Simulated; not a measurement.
An input:

```yaml
crystal:
  lattice:
    - [2.5897390257, 0.0, 0.0]
    - [-1.2948695129, 2.2427797854, 0.0]
    - [0.0, 0.0, 8.4559813124]
  atoms:
    - { symbol: Cu, position: [0.0, 0.0, 0.0] }
    - { symbol: Cu, position: [0.0, 0.0, 0.5] }
    - { symbol: Cu, position: [0.3333333333, 0.6666666667, 0.25] }
    - { symbol: Cu, position: [0.6666666667, 0.3333333333, 0.75] }
hamiltonian:
  xc: revpbe
  pseudopotentials:
    kind: paw
    paw:
      Cu: "pseudopotentials/Cu.paw"
basis:
  ecutwfc: 420
  fft_grid_basis: typed
kpoints:
  mp_grid: { grid: [18, 18, 5], shift: [0, 0, 0] }
magnetization:
  spin_polarized: false
scf:
  occupations: { method: fermi_dirac, width: 0.1 }
```

Terminal output

```
Engine: dft, aarch64-unknown-linux-gnu
Pseudopotentials: kind: paw
Pseudopotential: Cu, paw, valence charge 19, recommended cutoff 420 eV (normal) 
Functional definition: revPBE
  parameter kappa = 1.245
  parameter beta = 0.06672455060314922
  exchange = pbe_x(kappa = kappa, mu = beta*pi^2/3)
  correlation = pbe_c(beta = beta)
Crystal: 4 atoms, lattice volume = 49.114 Å³
Basis set: ecut = 420 eV, 983 PW (Γ)
Bands: 43, of which v1, the nominal top of the filled ones, is band 38 counted from 1 (37 counted from 0)
Symmetry: 24 space group operations
Space group: P63/mmc (ITA 194), of the structure as read, at distance tolerance 3.7e-5 Å
k-points: 111 of 1620
Non-local potential: Cu, projectors of the file, l = 0: 3, l = 1: 2, l = 2: 3, l = 3: 1
PAW form: soft (Blöchl's): semilocal exchange-correlation on the pseudo side does not see the compensation charge
PAW frozen core: Cu, regenerated for the run's functional, and the local potential with it (the file was generated under x = pbe(κ = 0.804, μ = 0.2195149727645171), c = pbe(β = 0.06672455060314922))
PAW one-centre angular grid: Cu, 590 points (default); XC on 64 Gauss nodes
Initial density: superposition of atomic densities (neutral atoms: chi_scale 0, normalization atom), corrected by the library's trained network
Initial wavefunctions: pseudopotential atomic-orbital guess
Functional: x = revpbe(κ = 1.245, μ = 0.2195149727645171), c = pbe(β = 0.06672455060314922)
SCF iter   1: F=—  HF=-26515.501475 eV  |F-HF|=—  |Δ(HF+E_count)|=         —  Δρ=6.75e-3  dr2=1.12e-2  ethr=1.77e-3  ⟨swp⟩=4.6  Hψ=14091  notcnv=0
SCF iter   2: F=—  HF=-26515.499660 eV  |F-HF|=—  |Δ(HF+E_count)|=   1.81e-3  Δρ=8.89e-4  dr2=1.97e-4  ethr=1.48e-5  ⟨swp⟩=2.0  Hψ=8130  notcnv=0
SCF iter   3: F=—  HF=-26515.499662 eV  |F-HF|=—  |Δ(HF+E_count)|=   1.25e-6  Δρ=8.31e-4  dr2=1.99e-4  ethr=2.59e-7  ⟨swp⟩=2.0  Hψ=7671  notcnv=0
SCF iter   4: F=—  HF=-26515.499654 eV  |F-HF|=—  |Δ(HF+E_count)|=   7.56e-6  Δρ=1.08e-4  dr2=5.56e-6  ethr=2.59e-7  ⟨swp⟩=2.1  Hψ=6263  notcnv=0
SCF iter   5: F=—  HF=-26515.499648 eV  |F-HF|=—  |Δ(HF+E_count)|=   6.35e-6  Δρ=5.07e-5  dr2=1.66e-6  ethr=7.32e-9  ⟨swp⟩=2.0  Hψ=7180  notcnv=0
SCF iter   6: F=—  HF=-26515.499648 eV  |F-HF|=—  |Δ(HF+E_count)|=   5.06e-9  Δρ=4.50e-5  dr2=5.32e-7  ethr=2.18e-9  ⟨swp⟩=2.0  Hψ=7039  notcnv=0
SCF iter   7: F=-26515.499648 eV  HF=-26515.499648 eV  |F-HF|=3.34e-8  |Δ(HF+E_count)|=   1.47e-7  Δρ=8.11e-6  dr2=4.00e-8  ethr=1.32e-10  ⟨swp⟩=2.0  Hψ=13518  notcnv=0
SCF 1 converged in 7 iterations: F = -26515.499648 eV  dr2 = 4.00e-8
SCF converged after 7 iterations
Free energy (F): -26515.499648 eV
Harris-Foulkes:  -26515.499648 eV  (|F-HF|=3.34e-8)
Internal energy: -26515.455089 eV  (E = F + TS)
E sigma→0 (E₀):  -26515.477368 eV
Entropy (-TS):   -0.044558 eV (-11.140 meV/atom)
Fermi energy:    16.043075 eV
--- Per-component energies (eV) ---
  E_band       = -1485.336195
  E_kinetic    = 1197.267075
  E_local      = -16489.712654  (includes V_loc(G=0)·N_el)
  E_nonlocal   = 1560.369599
  E_hartree    = 7258.482196
  E_xc         = -357.082446
  E_vxc        = -460.225115  (∫ρ·V_xc dr)
  E_paw        = -6668.852737  (= ΣΔE_a)
  E_vpaw       = -1810.003262  (= ΣTr[D̂ρ^β])
  E_aug_tail   = 0.001130  (compensation charges beyond the density's cutoff)
  E_ewald      = -13015.807440
  E_core_change = -0.119813  (= ΣΔE_core)
  E_smearing   = -0.044558  (= −TS)
  E_closure    = -0.000000  (closes the sum)
  Σ components = -26515.499648   (vs F -26515.499648, Δ=0.00e0)
```

Launched by

```sh
dft run input.yaml --threads 2 --pin off --max-ram 5120MiB --backend cpu --events-out ev --progress --plain --runs-dir out
```

On 2 threads of Arm Neoverse V1 (shared host) this took about 4.5 s of wall time and 8.9 s of CPU time.
